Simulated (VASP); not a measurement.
# CuAu: Hubbard U by linear response

CuAu, P4/mmm (no. 123), 36 atoms in the cell. LDA, linear-response Hubbard U; PAW potentials Cu, Au (LDA set).

Shifted element: Cu; Shifted shell (l): 2; Cell repeated: 3 × 3 × 2; Shifts (eV): -0.2, -0.1, 0.1, 0.2.

## Input

INCAR.step1:
```
SYSTEM = CuAu
PREC = Accurate
ENCUT = 450
EDIFF = 1E-7
NELM = 200
ALGO = Normal
ISMEAR = 1
SIGMA = 0.1
LREAL = .FALSE.
LASPH = .TRUE.
LMAXMIX = 4
LORBIT = 11
LWAVE = .TRUE.
LCHARG = .TRUE.
GGA = CA
VOSKOWN = 1
ISPIN = 2
MAGMOM = 0 0 0 0 0 0 0 0 0 0 0 0 0 0 0 0 0 0 0 0 0 0 0 0 0 0 0 0 0 0 0 0 0 0 0 0
AMIX = 0.2
BMIX = 1E-4
AMIX_MAG = 0.8
BMIX_MAG = 1E-4
```

INCAR.step2, as INCAR.step1 but for:
```
- LWAVE = .TRUE.
- LCHARG = .TRUE.
+ LWAVE = .FALSE.
+ LCHARG = .FALSE.
+ LDAU = .TRUE.
+ LDAUTYPE = 3
+ LDAUL = 2 -1 -1
+ LDAUU = -0.2 0 0
+ LDAUJ = -0.2 0 0
+ LDAUPRINT = 1
+ ISTART = 1
+ ICHARG = 11
```

INCAR.step3, as INCAR.step2 but for:
```
- ICHARG = 11
+ ICHARG = 1
```

INCAR.step4, as INCAR.step3 but for:
```
- LDAUU = -0.2 0 0
- LDAUJ = -0.2 0 0
- ICHARG = 1
+ LDAUU = -0.1 0 0
+ LDAUJ = -0.1 0 0
+ ICHARG = 11
```

INCAR.step5, as INCAR.step4 but for:
```
- ICHARG = 11
+ ICHARG = 1
```

INCAR.step6, as INCAR.step5 but for:
```
- LDAUU = -0.1 0 0
- LDAUJ = -0.1 0 0
- ICHARG = 1
+ LDAUU = 0.1 0 0
+ LDAUJ = 0.1 0 0
+ ICHARG = 11
```

INCAR.step7, as INCAR.step6 but for:
```
- ICHARG = 11
+ ICHARG = 1
```

INCAR.step8, as INCAR.step7 but for:
```
- LDAUU = 0.1 0 0
- LDAUJ = 0.1 0 0
- ICHARG = 1
+ LDAUU = 0.2 0 0
+ LDAUJ = 0.2 0 0
+ ICHARG = 11
```

INCAR.step9, as INCAR.step8 but for:
```
- ICHARG = 11
+ ICHARG = 1
```

KPOINTS:
```
k-points
0
Gamma
  3 3 4
```

POSCAR:
```
CuAu
1.0
    8.4322483656      0.0000000000      0.0000000000
    0.0000000000      8.4322483656      0.0000000000
    0.0000000000      0.0000000000      7.3700000000
Cu Cu Au
1 17 18
Direct
    0.1666666667      0.1666666667      0.2500000000
    0.1666666667      0.1666666667      0.7500000000
    0.1666666667      0.5000000000      0.2500000000
    0.1666666667      0.5000000000      0.7500000000
    0.1666666667      0.8333333333      0.2500000000
    0.1666666667      0.8333333333      0.7500000000
    0.5000000000      0.1666666667      0.2500000000
    0.5000000000      0.1666666667      0.7500000000
    0.5000000000      0.5000000000      0.2500000000
    0.5000000000      0.5000000000      0.7500000000
    0.5000000000      0.8333333333      0.2500000000
    0.5000000000      0.8333333333      0.7500000000
    0.8333333333      0.1666666667      0.2500000000
    0.8333333333      0.1666666667      0.7500000000
    0.8333333333      0.5000000000      0.2500000000
    0.8333333333      0.5000000000      0.7500000000
    0.8333333333      0.8333333333      0.2500000000
    0.8333333333      0.8333333333      0.7500000000
    0.0000000000      0.0000000000      0.0000000000
    0.0000000000      0.0000000000      0.5000000000
    0.0000000000      0.3333333333      0.0000000000
    0.0000000000      0.3333333333      0.5000000000
    0.0000000000      0.6666666667      0.0000000000
    0.0000000000      0.6666666667      0.5000000000
    0.3333333333      0.0000000000      0.0000000000
    0.3333333333      0.0000000000      0.5000000000
    0.3333333333      0.3333333333      0.0000000000
    0.3333333333      0.3333333333      0.5000000000
    0.3333333333      0.6666666667      0.0000000000
    0.3333333333      0.6666666667      0.5000000000
    0.6666666667      0.0000000000      0.0000000000
    0.6666666667      0.0000000000      0.5000000000
    0.6666666667      0.3333333333      0.0000000000
    0.6666666667      0.3333333333      0.5000000000
    0.6666666667      0.6666666667      0.0000000000
    0.6666666667      0.6666666667      0.5000000000
```

Commands (each step's output is kept before the next begins):
```
cat potpaw_LDA.64/Cu/POTCAR potpaw_LDA.64/Cu/POTCAR potpaw_LDA.64/Au/POTCAR > POTCAR
cp INCAR.step1 INCAR
mpirun -np 4 vasp_std > vasp.out
cp CHGCAR CHGCAR.0
cp WAVECAR WAVECAR.0
cp INCAR.step2 INCAR
mpirun -np 4 vasp_std > vasp.out
cp CHGCAR.0 CHGCAR
cp WAVECAR.0 WAVECAR
cp INCAR.step3 INCAR
mpirun -np 4 vasp_std > vasp.out
cp CHGCAR.0 CHGCAR
cp WAVECAR.0 WAVECAR
cp INCAR.step4 INCAR
mpirun -np 4 vasp_std > vasp.out
cp CHGCAR.0 CHGCAR
cp WAVECAR.0 WAVECAR
cp INCAR.step5 INCAR
mpirun -np 4 vasp_std > vasp.out
cp CHGCAR.0 CHGCAR
cp WAVECAR.0 WAVECAR
cp INCAR.step6 INCAR
mpirun -np 4 vasp_std > vasp.out
cp CHGCAR.0 CHGCAR
cp WAVECAR.0 WAVECAR
cp INCAR.step7 INCAR
mpirun -np 4 vasp_std > vasp.out
cp CHGCAR.0 CHGCAR
cp WAVECAR.0 WAVECAR
cp INCAR.step8 INCAR
mpirun -np 4 vasp_std > vasp.out
cp CHGCAR.0 CHGCAR
cp WAVECAR.0 WAVECAR
cp INCAR.step9 INCAR
mpirun -np 4 vasp_std > vasp.out
```

## Result

- U (eV): 7.5
- Bare response (electrons/eV): 0.218
- Relaxed response (electrons/eV): 0.083

Electrons in the shifted shell, density kept fixed:

| Shift (eV) | Electrons |
|---|---|
| -0.20 | 9.182 |
| -0.10 | 9.205 |
| 0.00 | 9.228 |
| 0.10 | 9.249 |
| 0.20 | 9.269 |

Electrons in the shifted shell, density relaxed:

| Shift (eV) | Electrons |
|---|---|
| -0.20 | 9.211 |
| -0.10 | 9.219 |
| 0.00 | 9.228 |
| 0.10 | 9.236 |
| 0.20 | 9.244 |

Limits: The slopes are limited by the printed digits (0.001 electrons) and by how far each density was converged; images of the shifted atom lie 7.4 Å apart, and larger cells weren't run; one step of the last printed digit moves U by about 0.4 eV.

VASP 6.6.1 took 6112 s on 4 cores (Intel Xeon Platinum 8559C (Emerald Rapids)), a shared host.
